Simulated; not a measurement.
**PtSSe: the band gap up the ladder of functionals**

The task here is to estimate one member of a computed series from the others.

The runs shown are made with an electronic-structure code. PAW datasets, plane waves. The calculation is spin-unpolarised, and the structure need not be a phase that has been made.

**The cell**

The cell was relaxed beforehand with r2SCAN.

The sheet's in-plane cell has a = 3.620 Å, b = 3.620 Å (γ = 120.0°), and its outermost atoms lie 2.56 Å apart along the normal. Near Pt stand 3 S at 2.42 Å and 3 Se at 2.48 Å; near S stand 3 Pt at 2.42 Å; near Se stand 3 Pt at 2.48 Å.

As a file:

```cif
data_structure
_symmetry_space_group_name_H-M 'P 1'
_symmetry_Int_Tables_number 1
_cell_length_a 3.6196
_cell_length_b 3.6196
_cell_length_c 29.8735
_cell_angle_alpha 90.000
_cell_angle_beta 90.000
_cell_angle_gamma 120.000
_cell_volume 338.95
loop_
_atom_site_label
_atom_site_type_symbol
_atom_site_fract_x
_atom_site_fract_y
_atom_site_fract_z
_atom_site_occupancy
Pt1 Pt 0.00000 0.00000 0.30266 1
S1 S 0.33333 0.66667 0.34345 1
Se1 Se 0.66667 0.33333 0.25770 1
```
Periodic in the plane only; c spans the vacuum.

Set-up of the first run:

Contents of input.yaml:

```yaml
crystal:
  lattice:
    - [3.61956372, 0.0, 0.0]
    - [-1.80978186, 3.1346341321, 0.0]
    - [0.0, 0.0, 29.8735123864]
  atoms:
    - { symbol: Pt, position: [0.0, 0.0, 0.3026626539] }
    - { symbol: S, position: [0.3333333333, 0.6666666667, 0.343450373] }
    - { symbol: Se, position: [0.6666666667, 0.3333333333, 0.2576976684] }
  periodic: [true, true, false]
kpoints:
  mp_grid: { grid: [12, 12, 1] }
  band_path:
    path:
      - [0, 0, 0]
      - [0.5, 0, 0]
      - [0.3333333333333, 0.3333333333333, 0]
      - [0, 0, 0]
    npoints: 10
hamiltonian:
  xc: pbe
scf:
  occupations: { method: fermi_dirac, width: 0.02 }
  n_extra_bands: 4
output:
  forces: true
  stress: true
  eigenvalues: true
```

Started as:

```console
dft run input.yaml --threads 2 --pin off --max-ram 20275MiB --backend cpu --events-out ev --progress --plain --runs-dir out
```

Steps of the session up to this table: PBE bands along the symmetry lines; Single point with r2SCAN; HSE06; PBE+SOC; PBE0; Single point with LDA; HSE06+SOC; Hartree-Fock; Single point with LC-ωPBE.

One of the session's tables, all rows but one given; the rest of the session is left out.

| level | gap (eV) |
| --- | --- |
| PBE | ? |
| r2SCAN | 1.77 |
| HSE06 | 2.29 |
| PBE+SOC | 1.40 |
| PBE0 | 2.94 |
| LDA | 1.46 |
| HSE06+SOC | 2.15 |
| Hartree-Fock | 7.57 |
| LC-ωPBE | 6.83 |

**Question.** Estimate the row for PBE.

As computed: gap (eV): 1.56. In the column «gap (eV)» it lies between LDA (1.46) and r2SCAN (1.77).

Meshes: PBE 12×12×1, r2SCAN 12×12×1, HSE06 6×6×1, PBE+SOC 12×12×1, PBE0 6×6×1, LDA 12×12×1, HSE06+SOC 6×6×1, Hartree-Fock 6×6×1, LC-ωPBE 6×6×1.

In words: PBE+SOC gives the least gap, 1.40 eV, and Hartree-Fock the largest, 7.57 eV. PBE reaches 68 % of the HSE06 value, and r2SCAN 77 %. PBE0 lies 0.65 eV above HSE06, which differs from it by screening the long-range exchange.

To keep in mind: Warnings in the runs' records: xc potential rough in thin density, stress scf threshold loose, stress exchange threshold loose.

Timing: 9 timed runs behind this (inputs of 3 atoms) needed 5.4 to 75 s of wall time each (median 24 s), on 2 threads of AMD EPYC 7R13 (Zen 3), plus one NVIDIA H100 GPU for 6 of the runs. Of these: LDA single point, 9.2 s on 2 threads; PBE band structure, 11 s on 2 threads; r2SCAN single point, 18 s on 2 threads; HSE06 single point, 24 s on one NVIDIA H100 GPU, with 2 threads; PBE0 single point, 25 s on one NVIDIA H100 GPU, with 2 threads; LC-wPBE single point, 35 s on one NVIDIA H100 GPU, with 2 threads. This isn't a like-for-like benchmark. The hosts were shared with other jobs. The program was a development build.
